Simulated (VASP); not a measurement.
The system is WO3.

```
W O
1.0
     3.80620    0.00000    0.00000
     0.00000    3.80620    0.00000
     0.00000    0.00000    3.80620
W O
1 3
Direct
  0.00000 0.00000 0.00000
  0.50000 0.00000 0.00000
  0.00000 0.50000 0.00000
  0.00000 0.00000 0.50000
```

The cell was built by a generator and needn't be a form met in nature.

| Quantity | Value |
| --- | --- |
| Program | VASP 6.6.1 |
| Task | relaxation of cell and atoms |
| Functional | PBE |
| Potentials or basis | VASP PAW PBE potentials, release 64 (W_sv, O) |
| Cutoff | 600 eV |
| k mesh | 8 × 8 × 8 |
| Occupations | gaussian, width 0.03 eV |
| Spin | no spin polarisation |

At the start: pressure 5.2 GPa; volume 13.79 Å³/atom.

**Question.** How do energy, volume and symmetry change on relaxing?

**Answer.** Over 3 steps the energy falls by 4.7 meV/atom and the volume is 14.09 Å³/atom (+2.2 %); space group Pm-3m (No. 221, to 0.05 Å).

The path:
```csv
step,energy change (eV),largest force (eV/Å),pressure (GPa),volume (Å³)
1,0.0000,0.0000,5.21,55.14
2,0.0526,0.0000,-8.97,58.80
3,-0.0190,0.0000,-0.05,56.35
```

Final structure:
```cif
data_structure
_symmetry_space_group_name_H-M 'P 1'
_symmetry_Int_Tables_number 1
_cell_length_a 3.8339
_cell_length_b 3.8339
_cell_length_c 3.8339
_cell_angle_alpha 90.000
_cell_angle_beta 90.000
_cell_angle_gamma 90.000
_cell_volume 56.35
loop_
_atom_site_label
_atom_site_type_symbol
_atom_site_fract_x
_atom_site_fract_y
_atom_site_fract_z
_atom_site_occupancy
W1 W 0.00000 0.00000 0.00000 1
O1 O 0.50000 0.00000 0.00000 1
O2 O 0.00000 0.50000 0.00000 1
O3 O 0.00000 0.00000 0.50000 1
```

Time and hardware: the PBE cell relaxation behind this (4 atoms in its input) needed 66 s on one MPI rank of Intel Xeon Platinum 8259CL (Skylake/Cascade Lake). The command was `mpirun -np 1 vasp_std > vasp.out`. The host was shared with other jobs.
